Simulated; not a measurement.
System: Fe3C, a cell derived from the structure in space group 62 by a strain and random displacements, 16 atoms in the cell.

```
Fe C
1.0
     0.00472   -0.01581    4.52338
     5.08766   -0.06999    0.00529
    -0.09377    6.78441   -0.02372
Fe C
12 4
Direct
  0.73923 0.38241 0.16795
  0.22225 0.80554 0.67821
  0.54739 0.88755 0.17720
  0.05700 0.29772 0.67860
  0.21345 0.51852 0.99830
  0.73005 0.66585 0.85363
  0.06917 0.02402 0.35358
  0.56917 0.17810 0.49087
  0.54926 0.16366 0.86217
  0.04617 0.02483 0.99118
  0.75935 0.66917 0.49312
  0.22844 0.51752 0.35228
  0.32340 0.21534 0.18359
  0.84078 0.95508 0.66877
  0.96151 0.73304 0.16898
  0.45315 0.46890 0.67375
```

Code and potentials: built-in PAW hard set, 700 eV. Settings: k-mesh 3×2×2 Γ-centred; Fermi–Dirac smearing of 0.15 eV; starting moments Fe1 4, Fe2 4, Fe3 4, Fe4 4, Fe5 4, Fe6 4, Fe7 4, Fe8 4, Fe9 4, Fe10 4, Fe11 4, Fe12 4 μB.

Plain PBE gives:

```yaml
Pressure: -6.10 GPa
Net_moment: 21.94 μB
```

```tsv
atom	Fx (eV/Å)	Fy (eV/Å)	Fz (eV/Å)	moment (μB)
Fe1	0.251	0.317	-0.652	2.05
Fe2	-0.443	-0.038	1.279	1.75
Fe3	-0.582	-0.071	0.674	1.89
Fe4	0.291	-0.232	0.150	1.88
Fe5	-0.087	-0.402	0.619	1.71
Fe6	-0.166	0.069	-0.622	1.71
Fe7	-0.160	0.298	-0.426	1.57
Fe8	-0.338	0.376	0.039	1.81
Fe9	0.072	-0.649	0.269	2.01
Fe10	-0.041	0.011	0.244	1.71
Fe11	-0.585	-0.414	-1.409	1.68
Fe12	0.419	0.606	0.348	1.71
C13	0.547	-0.601	0.563	-0.12
C14	1.102	0.473	-0.708	-0.12
C15	-0.398	0.278	-0.473	-0.12
C16	0.117	-0.022	0.106	-0.13
```
Site moments are counted near each atom and needn't add up to the net moment.

(1) What changes under r²SCAN?

Answers

(1) The pressure rises by 3.75 GPa to -2.35 GPa; the net moment is 26.82 μB; the forces move by 306 meV/Å (rms):

```tsv
atom	Fx (eV/Å)	Fy (eV/Å)	Fz (eV/Å)	moment (μB)
Fe1	0.277	0.218	-0.828	2.47
Fe2	-0.377	0.059	1.400	2.19
Fe3	-0.651	0.049	0.730	2.31
Fe4	0.160	-0.287	0.270	2.32
Fe5	-0.285	-0.686	0.620	2.21
Fe6	0.020	0.525	-0.652	2.23
Fe7	-0.245	0.638	-0.451	2.06
Fe8	-0.304	0.016	0.125	2.26
Fe9	0.048	-0.258	0.219	2.48
Fe10	-0.109	-0.442	0.067	2.23
Fe11	-0.691	-0.801	-1.341	2.19
Fe12	0.498	0.895	0.436	2.21
C13	0.521	-0.609	0.574	-0.18
C14	1.318	0.421	-0.664	-0.18
C15	-0.427	0.295	-0.501	-0.18
C16	0.246	-0.034	-0.004	-0.19
```
Site moments are counted near each atom and needn't add up to the net moment.

The stress includes the program's correction for the finite plane-wave basis.

The k-mesh is coarse, so these values belong to this mesh and can lie far from the converged ones. One magnetic order was tried; another may lie lower. Potentials made with PBE were used with another functional (at least in: built-in PAW hard set, 700 eV (r²SCAN)).
